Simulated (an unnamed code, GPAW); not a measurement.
# BaSrO₂ with GLLB-SC from a Python script

These are simulated results from GPAW 26.7.0, not measurements. The cell was built from a prototype and was relaxed with r2SCAN in plane waves (unnamed code). It may be hypothetical. All runs are without spin polarisation.

The symmetry is R-3m (No. 166, trigonal); a = 3.776 Å, c = 18.620 Å in the conventional setting, 19.16 Å³ an atom. Around Sr lie 6 O at 2.62 Å; around Ba lie 6 O at 2.73 Å; around O lie 3 Sr at 2.62 Å and 3 Ba at 2.73 Å.

GLLB-SC is a model potential. Its fundamental gap is the Kohn-Sham gap plus a derivative discontinuity, which the script evaluates at the band edges among the listed k points. Its total energy isn't variational and serves nothing here.

run.py reads:

```python
import json
from ase import Atoms
from gpaw import GPAW, PW, FermiDirac

atoms = Atoms(['Sr', 'Ba', 'O', 'O'],
              cell=[[1.88792238, 1.0899925, 6.20666529], [-1.88792238, 1.0899925, 6.20666529], [0.0, -2.17998499, 6.20666529]],
              scaled_positions=[[1.0, 0.0, 0.0], [0.5, 0.5, 0.5], [0.255184663, 0.255184663, 0.255184663], [0.744815337, 0.744815337, 0.744815337]],
              pbc=True)
calc = GPAW(mode=PW(400), xc='GLLBSC', kpts={'size': (6, 6, 6), 'gamma': True},
            occupations=FermiDirac(0.02), maxiter=100, legacy_gpaw=True, txt='gpaw.txt')
atoms.calc = calc
res = {'energy': atoms.get_potential_energy(force_consistent=True)}
res['electrons'] = calc.get_number_of_electrons()
res['k'] = calc.get_ibz_k_points().tolist()
res['levels'] = [calc.get_eigenvalues(kpt=i).tolist() for i in range(len(res['k']))]
points = [[0.0, 0.0, 0.0], [0.5, 0.5, 0.5], [0.812773, 0.187227, 0.5], [0.5, -0.187227, 0.187227], [0.5, 0.0, 0.0], [0.343614, -0.343614, 0.0], [0.656386, 0.0, 0.343614], [0.5, 0.0, 0.5], [0.0, 0.5, 0.5]]
bands = calc.fixed_density(kpts=points, symmetry='off', nbands=round(res['electrons']) // 2 + 6, convergence={'bands': -2}, txt='bands.txt')
res['points'] = [bands.get_eigenvalues(kpt=i).tolist() for i in range(len(points))]
homo, lumo = bands.get_homo_lumo()
potential = calc.hamiltonian.xc.response.calculate_discontinuity_potential(homo, lumo)
res['discontinuity'] = bands.hamiltonian.xc.response.calculate_discontinuity(potential)
json.dump(res, open('results.json', 'w'))
print('free energy (eV):', round(res['energy'], 5))
```

Command: `python run.py`.

The log gpaw.txt, trimmed of paths, versions and times, then the last line on the terminal. An iter line gives the energy in eV and the logarithms of the changes of orbitals (plane waves alone) and density (c: converged):

```
___ ___ ___ _ _ _
 |   |   |_  | | | |

 | | | | | . | | | |

 |__ |  _|___|_____|  26.7.0
 |___|_|

Input parameters:
  kpts: {gamma: True,
         size: (6, 6, 6)}
  maxiter: 100
  mode: {ecut: 400.0,
         name: pw}
  occupations: {fixmagmom: False,
                name: fermi-dirac,
                width: 0.02}
  xc: GLLBSC

System changes: positions, numbers, cell, pbc, initial_charges, initial_magmoms

Initialize ...

species:
  Sr:
    name:    Strontium
    Z:       38.0
    valence: 10
    core:    28
    charge:  0.0  # [|e|]
    compensation charges:
      type: gauss
      rc: 0.40  # [Å]
      lmax: 2
    cutoffs:
      filter: 2.39  # [Å]
      core: 1.82  # [Å]
    projectors
    | kind |    occ | energy [eV] | rcut [Å] |

    |------|--------|-------------|----------|

    |   4s |  2.000 |     -40.757 |    1.291 |

    |   5s |  2.000 |      -5.012 |    1.291 |

    |   4p |  6.000 |     -22.709 |    1.291 |

    |    p |        |       4.502 |    1.291 |

    |    d |        |       0.000 |    1.254 |

    Using partial waves for Sr as LCAO basis

  Ba:
    name:    Barium
    Z:       56.0
    valence: 10
    core:    46
    charge:  0.0  # [|e|]
    compensation charges:
      type: gauss
      rc: 0.37  # [Å]
      lmax: 2
    cutoffs:
      filter: 2.06  # [Å]
      core: 2.33  # [Å]
    projectors
    | kind |    occ | energy [eV] | rcut [Å] |

    |------|--------|-------------|----------|

    |   5s |  2.000 |     -33.195 |    1.164 |

    |   6s |  2.000 |      -4.543 |    1.164 |

    |   5p |  6.000 |     -18.426 |    1.164 |

    |    p |        |       0.000 |    1.164 |

    |    d |        |       0.000 |    1.164 |

    |    d |        |      27.211 |    1.164 |

    Using partial waves for Ba as LCAO basis

  O:
    name:    Oxygen
    Z:       8.0
    valence: 6
    core:    2
    charge:  0.0  # [|e|]
    compensation charges:
      type: gauss
      rc: 0.21  # [Å]
      lmax: 2
    cutoffs:
      filter: 1.17  # [Å]
      core: 0.83  # [Å]
    projectors
    | kind |    occ | energy [eV] | rcut [Å] |

    |------|--------|-------------|----------|

    |   2s |  2.000 |     -28.986 |    0.688 |

    |   2p |  4.000 |     -13.358 |    0.598 |

    |    s |        |      -1.774 |    0.688 |

    |    p |        |      13.853 |    0.598 |

    |    d |        |       0.000 |    0.619 |

    Using partial waves for O as LCAO basis

Reference energy: -311701.879489  # eV

Spin-paired calculation

Convergence criteria:
 Maximum [total energy] change in last 3 cyles: 0.0005 eV / valence electron
 Maximum integral of absolute [dens]ity change: 0.0001 electrons / valence electron
 Maximum integral of absolute [eigenst]ate change: 4e-08 eV^2 / valence electron
 Maximum number of scf [iter]ations: 100
 (Square brackets indicate name in SCF output, whereas a 'c' in
 the SCF output indicates the quantity has converged.)

Symmetries present (total): 4

  ( 1  0  0)  ( 0  1  0)  ( 0 -1  0)  (-1  0  0)
  ( 0  1  0)  ( 1  0  0)  (-1  0  0)  ( 0 -1  0)
  ( 0  0  1)  ( 0  0  1)  ( 0  0 -1)  ( 0  0 -1)

216 k-points: 6 x 6 x 6 Monkhorst-Pack grid + [1/12,1/12,1/12]
68 k-points in the irreducible part of the Brillouin zone
       k-points in crystal coordinates                weights
   0:     0.00000000    0.00000000    0.00000000          1/216
   1:     0.00000000    0.00000000    0.16666667          2/216
   2:     0.00000000    0.00000000    0.33333333          2/216
   3:     0.00000000    0.00000000    0.50000000          1/216
   4:     0.16666667   -0.16666667    0.00000000          2/216
   5:     0.16666667   -0.16666667    0.16666667          4/216
   6:     0.16666667   -0.16666667    0.33333333          4/216
   7:     0.16666667   -0.16666667    0.50000000          2/216
   8:     0.16666667    0.00000000   -0.33333333          4/216
   9:     0.16666667    0.00000000   -0.16666667          4/216
          ...
  67:     0.50000000    0.50000000    0.50000000          1/216

Wave functions: Plane wave expansion
  Cutoff energy: 400.000 eV
  Number of coefficients (min, max): 1382, 1413
  Pulay-stress correction: 0.000000 eV/Ang^3 (de/decut=0.000000)
  Using FFTW library
  ScaLapack parameters: grid=1x1, blocksize=None
  Wavefunction extrapolation:
    Improved wavefunction reuse through dual PAW basis

Occupation numbers: Fermi-Dirac:
  width: 0.0200  # eV

Eigensolver
   Davidson(niter=2)

Densities:
  Coarse grid: 32*32*32 grid
  Fine grid: 64*64*64 grid
  Total Charge: 0.000000

Density mixing:
  Method: separate
  Backend: msr1
  Linear mixing parameter: 0.05
  old densities: 10
  Width of damping distribution: 1.1
  Damping of long wavelength oscillations: 20

Hamiltonian:
  XC and Coulomb potentials evaluated on a 64*64*64 grid
  Using the GLLBSC Exchange-Correlation functional
  External potential:
    NoExternalPotential

XC parameters: GLLBSC functional being used consists of
  -----------------------------------------------------------------------
  | Weight | Module     | Description                                   |

  -----------------------------------------------------------------------
  |  1.000 | SCREENING  | GGA_X_PBE_SOL with 2 nearest neighbor stencil |

  |  1.000 | RESPONSE   | eps=0.0500 eV                                 |

  |  1.000 | XC         | GGA_C_PBE_SOL with 2 nearest neighbor stencil |

  -----------------------------------------------------------------------

Total number of cores used: 1

Number of atoms: 4
Number of atomic orbitals: 18
Number of bands in calculation: 18
Number of valence electrons: 32
Bands to converge: occupied

... initialized

Initializing position-dependent things.

Density initialized from atomic densities
Creating initial wave functions:
  18 bands from LCAO basis set
Positions:
   0 Sr     1.887922    1.089992    6.206665    ( 0.0000,  0.0000,  0.0000)
   1 Ba     0.000000    0.000000    9.309998    ( 0.0000,  0.0000,  0.0000)
   2 O      0.000000    0.000000    4.751537    ( 0.0000,  0.0000,  0.0000)
   3 O     -0.000000    0.000000   13.868458    ( 0.0000,  0.0000,  0.0000)

Unit cell:
           periodic     x           y           z      points  spacing
  1. axis:    yes    1.887922    1.089992    6.206665    32     0.1006
  2. axis:    yes   -1.887922    1.089992    6.206665    32     0.1006
  3. axis:    yes    0.000000   -2.179985    6.206665    32     0.1006

  Lengths:   6.578376   6.578376   6.578376
  Angles:   33.355571  33.355571  33.355571

Effective grid spacing dv^(1/3) = 0.1327

iter:   1   -32.382568
iter:   2   -28.691157   -0.78  -0.88
iter:   3   -22.162985   -0.51  -0.92
iter:   4   -21.757721   -1.10  -1.22
iter:   5   -22.459345   -1.07  -1.31
iter:   6   -20.709490   -1.38  -1.46
iter:   7   -20.688387   -2.04  -2.28
iter:   8   -20.866449   -2.93  -2.20
iter:   9   -20.827633   -4.35  -3.06
iter:  10   -20.845896   -4.42  -3.04
iter:  11   -20.841075   -5.88  -3.55
iter:  12   -20.833235c  -5.42  -3.75
iter:  13   -20.837216c  -6.26  -3.76
iter:  14   -20.837980c  -6.75  -4.06c
iter:  15   -20.838274c  -7.03  -4.62c
iter:  16   -20.838082c  -8.28c -5.62c

Converged after 16 iterations.

Energy contributions relative to reference atoms: (reference = -311701.879489)

Kinetic:         +6.171262
Potential:       +6.753363
External:        +0.000000
XC:             -32.693364
Entropy (-ST):   +0.000000
Local:           -1.069343
SIC:             +0.000000
--------------------------
Free energy:    -20.838082
Extrapolated:   -20.838082

GLLBSC response reference energy: 3.96943 eV (from HOMO)

Showing only first 2 kpts
 Kpt  Band  Eigenvalues  Occupancy
  0    14      3.78927    2.00000
  0    15      3.80813    2.00000
  0    16      9.02262    0.00000
  0    17     10.14347    0.00000

  1    14      3.72289    2.00000
  1    15      3.72954    2.00000
  1    16      9.86986    0.00000
  1    17     10.11044    0.00000

Fermi level: 6.82731

Gap: 4.018 eV
Transition (v -> c):
  (s=0, k=64, n=15, [0.50, 0.50, 0.00]) -> (s=0, k=64, n=16, [0.50, 0.50, 0.00])
No difference between direct/indirect transitions

free energy (eV): -20.83808
```

The gap in the log is over the mesh alone; results.json adds the listed points. GLLB-SC gives a gap of 5.62 eV (4.018 eV Kohn-Sham over the listed points plus 1.600 eV discontinuity). On the same cell, plane-wave PBE (unnamed code, 8×8×8 k points and the special points) gives a gap of 2.65 eV and r2SCAN a gap of 3.03 eV; on shared hosts these took about 8.2 and 19 core-seconds on the 4-atom cell. Spin-orbit coupling, left out in all these runs, can cut or reorder the gap by tenths of an eV, up to about 1 eV with Pb or Bi.

Spin-orbit coupling is left out.
